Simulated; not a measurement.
# ZnCdS2: testing the lowest cell of a search

Aim: test the lowest cell that a structure search found for ZnCdS2, compute its properties.

Method: DFT PBE, scalar-relativistic, plane waves, PAW, unless a step names another level.

8 further runs of the same task are left out: 8 that didn't finish.

### Step 1. The system as given

The structure is orthorhombic, space group Pna2_1 (No. 33). The conventional cell has a = 6.932 Å, b = 8.055 Å, c = 6.564 Å, α = 90.00°, β = 90.00°, γ = 90.00°. Zn (site symmetry 1) is surrounded by 4 S at 2.36 to 2.37 Å. Cd (site symmetry 1) is surrounded by 4 S at 2.56 to 2.57 Å. S (site symmetry 1) is surrounded by 2 Zn at 2.37 Å and 2 Cd at 2.57 Å. S (site symmetry 1) is surrounded by 2 Zn at 2.36 to 2.37 Å and 2 Cd at 2.56 Å.

Structure file:

```xyz
16
Lattice="6.9319 0.0000 0.0000 0.0000 8.0550 0.0000 0.0000 0.0000 6.5637" Properties=species:S:1:pos:R:3 pbc="T T T"
Zn    0.5437    1.0141    6.5615
Zn    6.3881    7.0410    3.2797
Zn    2.9222    5.0416    3.2797
Zn    4.0096    3.0135    6.5615
Cd    0.6101    5.0242    6.5636
Cd    6.3217    3.0308    3.2817
Cd    2.8558    0.9967    3.2817
Cd    4.0761    7.0584    6.5636
S     6.2650    2.9163    5.8460
S     6.4578    7.1524    5.6429
S     0.6669    5.1387    2.5642
S     0.4741    0.9026    2.3610
S     4.1328    6.9438    2.5642
S     3.9400    3.1249    2.3610
S     2.9918    4.9302    5.6429
S     2.7990    1.1112    5.8460
```

It came out lowest among 31 distinct ends of the trial cells. At a tolerance of 0.02 Å it has space group Pna2_1 (No. 33).

### Step 2. Kick test: the unmoved cell on a coarse mesh

Contents of input.yaml:

```yaml
crystal:
  lattice:
    - [0.0, 0.0, 6.5637373929]
    - [6.9318516923, 0.0, 0.0]
    - [0.0, 8.0550303859, 0.0]
  atoms:
    - { symbol: Zn, position: [0.9996664863, 0.0784370297, 0.1258920381] }
    - { symbol: Zn, position: [0.4996664863, 0.9215629703, 0.8741079619] }
    - { symbol: Zn, position: [0.4996664863, 0.4215629703, 0.6258920381] }
    - { symbol: Zn, position: [0.9996664863, 0.5784370297, 0.3741079619] }
    - { symbol: Cd, position: [0.9999743215, 0.088020959, 0.6237333924] }
    - { symbol: Cd, position: [0.4999743215, 0.911979041, 0.3762666076] }
    - { symbol: Cd, position: [0.4999743215, 0.411979041, 0.1237333924] }
    - { symbol: Cd, position: [0.9999743215, 0.588020959, 0.8762666076] }
    - { symbol: S, position: [0.8906577622, 0.9037941659, 0.3620504931] }
    - { symbol: S, position: [0.8597014299, 0.9316081423, 0.8879396566] }
    - { symbol: S, position: [0.3906577622, 0.0962058341, 0.6379495069] }
    - { symbol: S, position: [0.3597014299, 0.0683918577, 0.1120603434] }
    - { symbol: S, position: [0.3906577622, 0.5962058341, 0.8620504931] }
    - { symbol: S, position: [0.3597014299, 0.5683918577, 0.3879396566] }
    - { symbol: S, position: [0.8597014299, 0.4316081423, 0.6120603434] }
    - { symbol: S, position: [0.8906577622, 0.4037941659, 0.1379495069] }
basis:
  ecutwfc: 420
kpoints:
  mp_grid: { grid: [2, 2, 2] }
hamiltonian:
  xc: pbe
scf:
  occupations: { method: gaussian, width: 0.1 }
  lower_state_search: "off"
output:
  forces: true
  stress: true
  eigenvalues: true
```

The run is started by

```console
> dft run input.yaml --threads 1 --pin off --max-ram 2560MiB --backend cpu --events-out ev --progress --plain --runs-dir out
```

The log of the run (excerpt; [...] marks lines left out):

```text
[...]
SCF converged after 7 iterations
Free energy (F): -53522.067276 eV
[...]
E sigma→0 (E₀):  -53522.067276 eV
Fermi energy:    6.782386 eV
[...]
--- Forces (eV/Å), atoms counted from 1 ---
  atom   1  Zn     0.00585284     0.00053201     0.00656518
  atom   2  Zn    -0.00585284    -0.00053201     0.00656518
  atom   3  Zn    -0.00585284     0.00053201     0.00656518
  atom   4  Zn     0.00585284    -0.00053201     0.00656518
  atom   5  Cd     0.00527097     0.00072227     0.00764724
  atom   6  Cd    -0.00527097    -0.00072227     0.00764724
  atom   7  Cd    -0.00527097     0.00072227     0.00764724
  atom   8  Cd     0.00527097    -0.00072227     0.00764724
[...]
--- Stress (GPa, compression-positive) ---
       -0.044033       0.000000       0.000000
        0.000000       0.128110       0.000000
        0.000000       0.000000      -0.114771
  P = ⅓ Tr σ = -0.0102 GPa (-0.102 kbar)
--- Band table (eV; the first three rows and the last of 8) ---
[...]
```

Wall time 37 s (1 thread of AMD EPYC, shared host); peak memory 0.73 GiB.

The cell holds 16 atoms.

### Step 3. Kicked and relaxed without symmetry

Atoms are moved at random (σ = 0.1 Å a coordinate) and the cell is strained at random (σ = 1.5 % a component).

Contents of input.yaml:

```yaml
crystal:
  lattice:
    - [0.078086077, -0.0301381517, 6.5569258215]
    - [6.887324389, -0.0293900636, 0.082465381]
    - [-0.0341521812, 8.0294472925, -0.0369855942]
  atoms:
    - { symbol: Zn, position: [1.0106189164, 0.0813817851, 0.1133862278] }
    - { symbol: Zn, position: [0.5116414769, 0.9145489662, 0.8681353179] }
    - { symbol: Zn, position: [0.5002523526, 0.4209426796, 0.6170748055] }
    - { symbol: Zn, position: [1.0119210626, 0.5953326449, 0.3717467428] }
    - { symbol: Cd, position: [1.0269534921, 0.0840424172, 0.6404658391] }
    - { symbol: Cd, position: [0.5085306658, 0.912612626, 0.3725209369] }
    - { symbol: Cd, position: [0.4898225879, 0.3863610525, 0.1150522022] }
    - { symbol: Cd, position: [1.0050514327, 0.5935379344, 0.8679856964] }
    - { symbol: S, position: [0.8829742564, 0.9090947451, 0.369931317] }
    - { symbol: S, position: [0.8612900734, 0.9214738595, 0.8754008233] }
    - { symbol: S, position: [0.3762866688, 0.0824632206, 0.6590193155] }
    - { symbol: S, position: [0.3296048305, 0.1037138002, 0.1088760644] }
    - { symbol: S, position: [0.386412665, 0.5805295172, 0.8730145825] }
    - { symbol: S, position: [0.3413670301, 0.5862041155, 0.3843929716] }
    - { symbol: S, position: [0.860370019, 0.4276259455, 0.6200570482] }
    - { symbol: S, position: [0.8969024695, 0.4001346905, 0.1429401088] }
basis:
  ecutwfc: 420
kpoints:
  mp_grid: { grid: [2, 2, 2] }
hamiltonian:
  xc: pbe
scf:
  occupations: { method: gaussian, width: 0.1 }
  lower_state_search: "off"
output:
  forces: true
  stress: true
  eigenvalues: true
relax:
  adjacent_minimum: "off"
  f_tol: 0.025
  max_steps: 60
  cell: { stress_tol: 0.25 }
```

The run is started by

```console
> dft run input.yaml --threads 1 --pin off --max-ram 2560MiB --backend cpu --events-out ev --progress --plain --runs-dir out
```

The log of the run:

```text
Warning: RAYON_NUM_THREADS=4 ignored (pool sized by the plan → 1); use --threads N
Engine: dft, x86_64-unknown-linux-gnu
Pseudopotentials: kind: paw
Pseudopotential: Zn, paw, valence charge 12, recommended cutoff 420 eV (normal), Zn.paw
Pseudopotential: Cd, paw, valence charge 20, recommended cutoff 420 eV (normal), Cd.paw
Pseudopotential: S, paw, valence charge 6, recommended cutoff 420 eV (normal), S.paw
Functional definition: PBE
  parameter kappa = 0.804
  parameter beta = 0.06672455060314922
  exchange = pbe_x(kappa = kappa, mu = beta*pi^2/3)
  correlation = pbe_c(beta = beta)
Crystal: 16 atoms, lattice volume = 362.541 Å³
Basis set: ecut = 420 eV, 7069 PW (Γ), exchange–correlation on 90×96×108 points (8 copies of the dense FFT grid, shifted against one another)
Bands: 106, of which v1, the nominal top of the filled ones, is band 88 counted from 1 (87 counted from 0)
Symmetry: 1 space group operations
Space group: P1 (ITA 1), of the structure as read, at distance tolerance 7.1e-5 Å
k-points: 8
Non-local potential: Zn, projectors of the file, l = 0: 2, l = 1: 2, l = 2: 3, l = 3: 1
Non-local potential: Cd, projectors of the file, l = 0: 3, l = 1: 2, l = 2: 2, l = 3: 1
Non-local potential: S, projectors of the file, l = 0: 2, l = 1: 2, l = 2: 2
PAW form: soft (Blöchl's): semilocal exchange-correlation on the pseudo side does not see the compensation charge
PAW one-centre angular grid: Zn, 590 points (default); XC on 64 Gauss nodes
PAW one-centre angular grid: Cd, 590 points (default); XC on 64 Gauss nodes
PAW one-centre angular grid: S, 110 points (default); XC on 64 Gauss nodes
Initial density: superposition of atomic densities (neutral atoms: chi_scale 0, normalization atom), corrected by the library's trained network
Initial wavefunctions: pseudopotential atomic-orbital guess
Functional: x = pbe(κ = 0.804, μ = 0.2195149727645171), c = pbe(β = 0.06672455060314922)
SCF iter   1: F=—  HF=-53520.182276 eV  |F-HF|=—  |Δ(HF+E_count)|=         —  Δρ=7.73e-4  dr2=2.71e-3  ethr=1.77e-3  ⟨swp⟩=8.1  Hψ=3372  notcnv=0  defer=10
preconditioner: auto → Resta (q_TF=auto, 2.419 Å⁻¹)  ε∞=5.6  [insulator: Δε(μ)=1.389 eV  Ē_g=10.871 eV  σ=0.100 eV  W_gap=1.00  n_scr=86 (ndim 8)  ℏωp=23.4 eV  f_vac=0.082  D(μ)=0.00/eV (n_scr^D=0)  ε∞_Penn≈5.6]
SCF iter   2: F=—  HF=-53520.188195 eV  |F-HF|=—  |Δ(HF+E_count)|=   5.92e-3  Δρ=4.28e-4  dr2=7.76e-4  ethr=1.54e-6  ⟨swp⟩=3.0  Hψ=1882  notcnv=0  defer=12
SCF iter   3: F=—  HF=-53520.188441 eV  |F-HF|=—  |Δ(HF+E_count)|=   2.47e-4  Δρ=2.05e-4  dr2=2.13e-4  ethr=4.41e-7  ⟨swp⟩=2.0  Hψ=1110  notcnv=0  defer=12
SCF iter   4: F=—  HF=-53520.188608 eV  |F-HF|=—  |Δ(HF+E_count)|=   1.67e-4  Δρ=1.21e-4  dr2=4.83e-5  ethr=1.21e-7  ⟨swp⟩=2.0  Hψ=1334  notcnv=0  defer=12
SCF iter   5: F=—  HF=-53520.188887 eV  |F-HF|=—  |Δ(HF+E_count)|=   2.79e-4  Δρ=4.05e-5  dr2=9.75e-6  ethr=2.74e-8  ⟨swp⟩=2.0  Hψ=1110  notcnv=0  defer=12
SCF iter   6: F=—  HF=-53520.188893 eV  |F-HF|=—  |Δ(HF+E_count)|=   5.75e-6  Δρ=1.21e-5  dr2=7.69e-7  ethr=5.54e-9  ⟨swp⟩=2.0  Hψ=1334  notcnv=0  defer=12
SCF iter   7: F=—  HF=-53520.188893 eV  |F-HF|=—  |Δ(HF+E_count)|=   7.60e-7  Δρ=9.84e-6  dr2=2.40e-7  ethr=4.37e-10  ⟨swp⟩=2.0  Hψ=1334  notcnv=0  defer=12
SCF iter   8: F=-53520.188893 eV  HF=-53520.188893 eV  |F-HF|=3.59e-8  |Δ(HF+E_count)|=   1.56e-8  Δρ=4.20e-6  dr2=5.03e-8  ethr=5.68e-11  ⟨swp⟩=10.5  Hψ=3552  notcnv=0
SCF 1 converged in 8 iterations: F = -53520.188893 eV  dr2 = 5.03e-8
relax step   1: F+E_penalty+E_count = -53520.18889330 eV  Δ(F+E_penalty+E_count) = +0.000e0 eV  max|allowed force component| = 3.411e0 eV/Å  Δτ_max = 0.0000 Å  P = +2.833 GPa  Ω = 362.541 Å³  (8 SCF iters, dr2 threshold 1.00e-7 eV, accepted)
[... 15 lines left out ...]
relax step   2: F+E_penalty+E_count = -53521.62011389 eV  Δ(F+E_penalty+E_count) = -1.431e0 eV  max|allowed force component| = 1.160e0 eV/Å  Δτ_max = 0.1947 Å  P = +0.911 GPa  Ω = 364.244 Å³  energy of the carried Pulay correction = -5.197e-4 eV  (8 SCF iters, dr2 threshold 1.60e-6 eV, accepted)
[... 13 lines left out ...]
relax step   3: F+E_penalty+E_count = -53522.06024796 eV  Δ(F+E_penalty+E_count) = -4.401e-1 eV  max|allowed force component| = 5.703e-2 eV/Å  Δτ_max = 0.1407 Å  P = -0.047 GPa  Ω = 366.737 Å³  energy of the carried Pulay correction = -1.277e-3 eV  (8 SCF iters, dr2 threshold 1.60e-6 eV, accepted)
[... 12 lines left out ...]
relax step   4: F+E_penalty+E_count = -53522.06659879 eV  Δ(F+E_penalty+E_count) = -6.351e-3 eV  max|allowed force component| = 7.129e-3 eV/Å  Δτ_max = 0.0199 Å  P = -0.002 GPa  Ω = 366.435 Å³  energy of the carried Pulay correction = -1.185e-3 eV  (7 SCF iters, dr2 threshold 2.03e-7 eV, accepted)
[... 9 lines left out ...]
relax step   5: F+E_penalty+E_count = -53522.06787871 eV  Δ(F+E_penalty+E_count) = -1.280e-3 eV  max|allowed force component| = 7.153e-3 eV/Å  Δτ_max = 0.0000 Å  P = -0.003 GPa  Ω = 366.435 Å³  stress off target by 2.06e-2 GPa  SCF on the basis re-selected at this cell (its energy is not comparable with the rows above)  (5 SCF iters)
basis re-selected at this cell: Δ(F+E_penalty+E_count) = -1.280e-3 eV, ΔP = -0.001 GPa vs the last step (what re-selecting the basis moved, of the pressure what is left beyond the Pulay correction that the steps carried, after the strain that the cell walked since its last selection, with what the two solves' SCF thresholds leave and, on support functions, any second-order correction that the steps lacked; it is no measure of the basis error at this ecutwfc). This SCF's stress stands 2.06e-2 GPa from its target on what of the cell is left free (relax.cell.stress_tol is 2.50e-1 GPa) and its largest allowed force component is 7.15e-3 eV/Å (relax.f_tol is 2.50e-2 eV/Å): within both
SCF converged after 5 iterations
Free energy (F): -53522.067879 eV
Harris-Foulkes:  -53522.067879 eV  (|F-HF|=8.08e-9)
Internal energy: -53522.067879 eV  (E = F + TS)
E sigma→0 (E₀):  -53522.067879 eV
Fermi energy:    6.785349 eV
--- Per-component energies (eV) ---
  E_band       = -2065.403728
  E_kinetic    = 3395.013730
  E_local      = -24613.004528  (includes V_loc(G=0)·N_el)
  E_nonlocal   = 2821.307390
  E_hartree    = 10958.328401
  E_xc         = -2029.895909
  E_vxc        = -1790.242320  (∫ρ·V_xc dr)
  E_paw        = -28451.759559  (= ΣΔE_a)
  E_vpaw       = -3795.135186  (= ΣTr[D̂ρ^β])
  E_aug_tail   = -0.001344  (compensation charges beyond the density's cutoff)
  E_ewald      = -15602.056059
  E_smearing   = -0.000000  (= −TS)
  E_closure    = 0.000000  (closes the sum)
  Σ components = -53522.067879   (vs F -53522.067879, Δ=0.00e0)
--- Forces (eV/Å), atoms counted from 1 ---
  atom   1  Zn    -0.00363438     0.00016803    -0.00273082
  atom   2  Zn     0.00450501    -0.00064850    -0.00715392
  atom   3  Zn     0.00277099    -0.00061686    -0.00676206
  atom   4  Zn    -0.00452766    -0.00192821    -0.00356231
  atom   5  Cd    -0.00088857    -0.00127195     0.00196933
  atom   6  Cd    -0.00018548     0.00103557     0.00034078
  atom   7  Cd     0.00119945    -0.00147199     0.00265542
  atom   8  Cd     0.00270785     0.00165144     0.00343030
  atom   9  S      0.00181677     0.00476857    -0.00335332
  atom  10  S     -0.00275891    -0.00044776     0.00543648
  atom  11  S     -0.00206602    -0.00281468    -0.00134639
  atom  12  S      0.00361123     0.00097728     0.00578934
  atom  13  S     -0.00311519     0.00260794    -0.00414083
  atom  14  S      0.00129260    -0.00000532     0.00547294
  atom  15  S     -0.00348100    -0.00100465     0.00683715
  atom  16  S      0.00275733    -0.00099821    -0.00289444
  max |Σ_I F_I| component: 1.24e-5 eV/Å
--- Stress (GPa, compression-positive) ---
        0.001860      -0.000387      -0.001168
       -0.000387       0.009735       0.002461
       -0.001168       0.002461      -0.020338
  P = ⅓ Tr σ = -0.0029 GPa (-0.029 kbar)
--- Band table (eV; the first three rows and the last of 8) ---
  k-point 0: bands = ["-95.2925", "-95.2924", "-95.2920", "-95.2919", "-56.3703", "-56.3700", "-56.3698", "-56.3695", "-56.3637", "-56.3635", "-56.3631", "-56.3631", "-56.3597", "-56.3596", "-56.3592", "-56.3591", "-6.5064", "-5.9644", "-5.9534", "-5.7881", "-5.7810", "-5.6665", "-5.6502", "-5.6492", "-1.4970", "-1.4870", "-1.4851", "-1.4597", "-1.4588", "-1.3683", "-1.3596", "-1.3422", "-1.3388", "-1.2876", "-1.2745", "-1.2740", "-1.2213", "-1.2209", "-1.2183", "-1.1430", "-1.1422", "-1.1394", "-1.1236", "-1.1160", "0.0628", "0.0634", "0.0717", "0.0833", "0.0838", "0.1307", "0.1596", "0.2261", "0.2467", "0.2805", "0.2999", "0.3137", "0.3220", "0.3478", "0.3542", "0.4252", "0.4258", "0.4309", "0.5017", "0.5067", "1.3400", "1.4003", "1.9804", "2.2238", "2.2846", "2.6283", "2.6450", "3.2632", "3.3093", "3.3995", "3.4420", "3.5268", "4.1010", "4.6352", "4.6656", "4.6707", "4.7147", "4.7261", "5.2816", "5.2962", "5.3037", "5.9806", "6.0293", "6.0417", "7.5281", "8.8839", "9.7098", "9.7365", "10.7616", "10.8274", "10.9594", "10.9784", "11.0850", "11.2342", "11.3735", "12.0375", "12.3812", "12.4361", "12.6441", "12.8419", "12.9651", "13.0400"]
[... 3 lines left out ...]
--- Relaxed structure (4 steps of the walk, 4 accepted, 1 SCFs on fresh bases) ---
  F+E_penalty+E_count = -53522.06787871 eV   max|allowed force component| = 7.153e-3 eV/Å   (the final SCF, on the basis selected at the relaxed cell)
  cell:  # Å, volume = 366.4348 Å³
    - [0.0003257658411842529, -0.0005602520340191978, 6.559111878228523]
    - [6.925639662960697, -8.520632143210353e-5, 0.00036010487731270857]
    - [-1.3713044488113276e-5, 8.06662341491217, -0.0006082269584246694]
  atoms:
    - { symbol: Zn, position: [0.9994175500032634, 0.07847465330873654, 0.12575889298227672] }
    - { symbol: Zn, position: [0.49961188582693417, 0.9214957922923244, 0.8741584556201587] }
    - { symbol: Zn, position: [0.49948210227507556, 0.42158062459611106, 0.6258939101493273] }
    - { symbol: Zn, position: [0.9994404532682467, 0.5785209073258561, 0.3742078042861834] }
    - { symbol: Cd, position: [1.0002593205565669, 0.08870806758728027, 0.6237227211471249] }
    - { symbol: Cd, position: [0.5003057760375337, 0.911396291979226, 0.37624404357520186] }
    - { symbol: Cd, position: [0.500140967868339, 0.4112389837891712, 0.1238502068168016] }
    - { symbol: Cd, position: [1.0002437310122831, 0.5885158014352023, 0.8762565627426693] }
    - { symbol: S, position: [0.8909915084045374, 0.904070308346171, 0.36222425009273035] }
    - { symbol: S, position: [0.859382038345954, 0.9321623426461373, 0.8875344934569818] }
    - { symbol: S, position: [0.39096325566477785, 0.09600951519078466, 0.6377080151177407] }
    - { symbol: S, position: [0.35927986820487257, 0.06771580535242806, 0.11233994352425156] }
    - { symbol: S, position: [0.3910038181587097, 0.5959860250022825, 0.862358719162728] }
    - { symbol: S, position: [0.3592911496001264, 0.567868597987717, 0.38765054031929613] }
    - { symbol: S, position: [0.859266201401259, 0.4322495604162656, 0.6123860413784084] }
    - { symbol: S, position: [0.8909203730715186, 0.4040067227443055, 0.13770539952811897] }
```

It took 3.7 min on 1 thread of AMD EPYC, shared host; peak memory 0.75 GiB.

Step by step:

| step | energy from step 1 (eV/cell) | largest force component (eV/Å) | pressure (GPa) | volume (Å³) |
| --- | --- | --- | --- | --- |
| 1 | 0.0000 | 3.4106 | 2.83 | 362.54 |
| 2 | -1.4312 | 1.1605 | 0.91 | 364.24 |
| 3 | -1.8714 | 0.0570 | -0.05 | 366.74 |
| 4 | -1.8777 | 0.0071 | 0.00 | 366.43 |
| 5 | -1.8790 | 0.0072 | 0.00 | 366.43 |

Step 1 is the start. Step 5 repeats the geometry before it on a plane-wave basis chosen anew for that cell, so its energy need not be comparable with the rows above.

|  | before | after | change |
| --- | --- | --- | --- |
| a (Å) | 6.557 | 6.559 | 0.0 % |
| b (Å) | 6.888 | 6.926 | +0.5 % |
| c (Å) | 8.030 | 8.067 | +0.5 % |
| α (°) | 90.49 | 90.00 | -0.5 % |
| β (°) | 90.53 | 90.01 | -0.6 % |
| γ (°) | 88.63 | 89.99 | +1.5 % |
| volume (Å³/atom) | 22.66 | 22.90 | +1.1 % |
| shortest distance (Å) | 2.102 | 2.359 | +12.2 % |
| space group (0.01 Å) | P1 | Pna2_1 | changed |

Against the unmoved cell on the same mesh the energy changed by 0.0 meV/atom.

### Step 4. Powder pattern

Computed from the final cell, indexed on its conventional cell:

Cu Kα1 powder pattern (kinematic, no thermal factors).
| 2θ (°) | relative intensity | assignment |
| --- | --- | --- |
| 16.86 | 4 | 1 1 0 |
| 17.41 | 6 | 0 1 1 |
| 21.65 | 3 | 1 1 1 |
| 25.56 | 70 | 1 2 0 |
| 25.68 | 34 | 2 0 0 |
| 27.15 | 73 | 0 0 2 |
| 28.00 | 5 | 2 1 0 |
| 29.00 | 100 | 1 2 1 |
| 29.11 | 50 | 2 0 1 |
| 32.13 | 5 | 1 1 2 |
| 35.84 | 2 | 1 3 0 |
| 36.11 | 3 | 0 3 1 |
| 37.63 | 31 | 1 2 2 |
| 37.72 | 14 | 2 0 2 |
| 39.40 | 4 | 2 1 2 |
| 42.95 | 2 | 3 1 1 |
| 44.98 | 28 | 0 4 0 |
| 45.21 | 54 | 3 2 0 |
| 45.53 | 2 | 1 3 2 |
| 49.14 | 56 | 1 2 3 |
| 49.21 | 28 | 2 0 3 |
| 51.21 | 2 | 2 3 2 |
| 52.51 | 8 | 2 4 0 |
| 52.78 | 4 | 4 0 0 |
| 53.33 | 21 | 0 4 2 |
| 53.53 | 41 | 3 2 2 |
| 54.48 | 17 | 2 4 1 |
| 54.74 | 8 | 4 0 1 |
| 55.99 | 4 | 0 0 4 |
| 60.11 | 7 | 2 4 2 |
| 60.35 | 4 | 4 0 2 |
| 62.52 | 3 | 1 2 4 |
| 62.58 | 1 | 2 0 4 |
| 68.86 | 19 | 2 4 3 |
| 69.09 | 9 | 4 0 3 |
| 71.53 | 3 | 1 6 0 |
| 71.81 | 3 | 4 4 0 |
| 71.98 | 3 | 5 2 0 |
| 73.18 | 7 | 1 6 1 |
| 73.46 | 7 | 4 4 1 |
| 73.63 | 7 | 5 2 1 |
| 74.54 | 3 | 0 4 4 |
| 74.70 | 6 | 3 2 4 |
| 77.67 | 13 | 1 2 5 |
| 77.73 | 7 | 2 0 5 |
| 78.07 | 3 | 1 6 2 |
| 78.34 | 4 | 4 4 2 |
| 78.51 | 3 | 5 2 2 |
| 80.34 | 1 | 2 4 4 |
| 83.15 | 8 | 3 6 0 |
| 83.63 | 4 | 6 0 0 |
| 86.05 | 10 | 1 6 3 |
| 86.31 | 10 | 4 4 3 |
| 86.47 | 10 | 5 2 3 |
| 89.48 | 9 | 3 6 2 |
| 89.52 | 2 | 0 0 6 |
| 89.96 | 4 | 6 0 2 |

### Step 5. Results

| quantity | value |
| --- | --- |
| lowest cell found | space group Pna2_1 (No. 33), a = 6.932 Å, b = 8.055 Å, c = 6.564 Å, α = 90.00°, β = 90.00°, γ = 90.00° |
| volume | 22.91 Å³/atom |
| energy over the elements | -0.73 eV/atom |

**Reading.** The runner-up of the search lies within 1 meV/atom, too close to rank. The kicked cell came back; modes that don't fit its repeat aren't tested by that. No phonon check of the final cell was finished. The energy over the elements is uncorrected, from the elements' standard structures. A negative formation energy is needed for stability but isn't enough; other structures and compounds were not set against it here. It is the lowest found among small cells, not a proven ground state.
